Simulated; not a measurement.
## Equation of state of gold, bcc

These are results of an electronic-structure code, DFT, PBE, plane waves (420 eV) with PAW, scalar-relativistic, not measurements.

The cell is scaled uniformly from the relaxed one, with fractional coordinates and shape fixed. Energies are extrapolated to zero smearing, pressures are those at the given smearing. Magnetic state: spin not included.

```json
{"V (Å³/atom)": "15.851", "E − E₀ (meV/atom)": "150.1", "P (GPa)": "25.79"}
{"V (Å³/atom)": "16.572", "E − E₀ (meV/atom)": "60.1", "P (GPa)": "14.81"}
{"V (Å³/atom)": "17.292", "E − E₀ (meV/atom)": "13.5", "P (GPa)": "6.43"}
{"V (Å³/atom)": "18.013", "E − E₀ (meV/atom)": "-0.1", "P (GPa)": "0.07"}
{"V (Å³/atom)": "18.733", "E − E₀ (meV/atom)": "11.3", "P (GPa)": "-4.72"}
{"V (Å³/atom)": "19.454", "E − E₀ (meV/atom)": "41.4", "P (GPa)": "-8.30"}
{"V (Å³/atom)": "20.174", "E − E₀ (meV/atom)": "85.2", "P (GPa)": "-10.96"}
```

Q: Fit a third-order Birch-Murnaghan equation.

A: V₀ = 18.01 Å³/atom, B₀ = 137 GPa, B₀′ = 6.1.

Run times: 7 timed runs behind this (PBE equation of state) took 5.5 to 7.2 s of wall time each (median 5.6 s), on one thread (processor not recorded). The program was a development build.
